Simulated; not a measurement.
## Pressure against volume in PrBe3Si

The cell was found from a structure generator's guess, not taken from experiment.

Theory: DFT PBE, scalar-relativistic, plane waves, PAW, and for the lanthanide a 4f-in-core norm-conserving potential. The final run on the 5-atom cell used 660 eV, a Γ-centred 12×12×12 mesh, 0.10 eV smearing and no spin polarisation.

```
CELL_PARAMETERS angstrom
-1.97110 1.97110 4.72924
1.97110 -1.97110 4.72924
1.97110 1.97110 -4.72924
ATOMIC_POSITIONS crystal
Pr 0.02059 0.02059 0.00000
Be 0.39561 0.39561 0.00000
Be 0.27639 0.77639 0.50000
Be 0.77639 0.27639 0.50000
Si 0.64603 0.64603 0.00000
```

The cell was set to several volumes, with shape and atoms relaxed at each where symmetry leaves them free. Pressure is positive in compression, and energies count from the lowest row. No row has a gap on its mesh.

| row | V (Å³/atom) | P (GPa) | ΔE (meV/atom) |
| --- | --- | --- | --- |
| 1 | 12.935 | 15.53 | 76.9 |
| 2 | 13.376 | 10.74 | 40.9 |
| 3 | 13.817 | ? | ? |
| 4 | 14.258 | 3.07 | 4.1 |
| 5 | 14.699 | 0.01 | 0.0 |
| 6 | 15.140 | -2.63 | 3.7 |
| 7 | 15.581 | -4.92 | 14.2 |
| 8 | 16.169 | -7.50 | 37.2 |

Question: Find B = −V·ΔP/ΔV from rows 4 and 6 and from rows 1 and 2, and from the two its slope B′ and its value B0 at zero pressure.

Answer: Rows 4 and 6 give −(14.258 + 15.140)/2 × (-2.63 − (3.07))/(15.140 − 14.258) = 95.0 GPa at a mean pressure of 0.22 GPa. Rows 1 and 2 give −(12.935 + 13.376)/2 × (10.74 − (15.53))/(13.376 − 12.935) = 142.9 GPa at a mean pressure of 13.13 GPa. So B′ = (142.9 − 95.0)/(13.13 − (0.22)) = 3.71 and B0 = 95.0 − 3.71 × (0.22) = 94.2 GPa. A third-order Birch–Murnaghan fit to all the energies gives B0 = 94.8 GPa and B′ = 3.9.

Question: Estimate the pressure and energy of row 3.

Answer: From row 5, V0 = 14.699 × (1 + (0.01)/94.2) = 14.701 Å³/atom. Murnaghan's form P = (B0/B′)·[(V0/V)^B′ − 1] gives (94.2/3.71) × [(14.701/13.817)^3.71 − 1] = 6.57 GPa; the computed pressure is 6.62 GPa, so the estimate is off by -0.05 GPa. The work of compression from row 4, with the mean of the two pressures, gives ΔE = 4.1 + (6.57 + 3.07)/2 × (14.258 − 13.817)/160.2 × 1000 = 17.4 meV/atom (1 eV/Å³ = 160.2 GPa); the computed value is 17.2 meV/atom.

All volumes keep the k mesh of the relaxed cell. A later test with randomly moved atoms came back to the same energy, though modes that don't fit the test's cell weren't probed.

The lanthanide is trivalent by construction, without f bands, f moments or other valences.

Wall time of the runs with 5 atoms in the input, where recorded: PBE cell relaxation (2 runs), 41 s to 3.5 min each; PBE fixed-volume relaxation (7 runs), 2.2 to 4.4 min each. They ran on one thread of Arm Neoverse V1. Launch command: `dft run input.yaml --threads 1 --pin off --max-ram 2816MiB --backend cpu --events-out ev --progress --plain --runs-dir out`. The times give a sense of scale, and aren't a controlled comparison. The hosts were shared, so the times are rough. The program was a development build.
